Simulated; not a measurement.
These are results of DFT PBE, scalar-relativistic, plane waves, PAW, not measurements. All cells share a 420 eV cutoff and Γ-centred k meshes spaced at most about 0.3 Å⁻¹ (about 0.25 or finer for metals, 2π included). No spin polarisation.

Temperature and zero-point effects are left out.

Compare these two cells of Cd4Sb2O, each relaxed at this level.

A.

Space group I4/mmm (No. 139). a = 4.828 Å, b = 4.828 Å, c = 14.206 Å, α = 90.00°, β = 90.00°, γ = 90.00°
```
atom  site  symmetry       x       y       z
  Cd    4c      mmm.  0.0000  0.5000  0.0000
  Cd    4e       4mm  0.5000  0.5000  0.3368
  Sb    4e       4mm  0.0000  0.0000  0.3610
   O    2a     4/mmm  0.0000  0.0000  0.0000
```

B.

Space group R-3m:H (No. 166). a = 3.580 Å, b = 3.580 Å, c = 42.421 Å, α = 90.00°, β = 90.00°, γ = 120.00°
| atom | site | symmetry | x | y | z |
| --- | --- | --- | --- | --- | --- |
| Cd | 6c | 3m | 0.6667 | 0.3333 | 0.1922 |
| Cd | 6c | 3m | 0.6667 | 0.3333 | 0.0306 |
| Sb | 6c | 3m | 0.3333 | 0.6667 | 0.2476 |
| O | 3a | -3m | 0.0000 | 0.0000 | 0.0000 |

**Question.** Which is lower in energy, and by how much?

**Answer.** They are level within the accuracy (5 meV/atom apart, with B the lower in these runs). A has space group I4/mmm (No. 139), 23.7 Å³/atom and no gap on its mesh; B has space group R-3m (No. 166), 22.4 Å³/atom and no gap. In A, Cd on a site of symmetry mmm has 2 O at 2.41 Å and 4 Sb at 3.12 Å; Sb is surrounded by 1 Cd at 2.81 Å, 4 Cd at 3.12 Å and 4 Cd at 3.43 Å; O has 6 Cd at 2.32–2.41 Å; 1 more site not described. In B, around Cd on its first site lie 3 Cd at 3.00 Å, 3 Sb at 3.13 Å and 6 Cd at 3.58 Å; Sb has 6 Cd at 3.12–3.13 Å and 6 Sb at 3.58 Å; O has 6 Cd at 2.44 Å; 1 more site not described. Both come from invented guesses. The lowest form computed isn't among them: it has space group I4/mmm (No. 139), 24.5 Å³/atom and lies 16 meV/atom below the best shown.

The k mesh leaves some 4 meV/atom of noise in the energy of each metallic cell. Spin–orbit coupling, which can matter for Sb, is left out. Cells relaxed within their symmetry can be saddle points. Some types were kept out of the candidates beforehand, so the set may lack a known form.
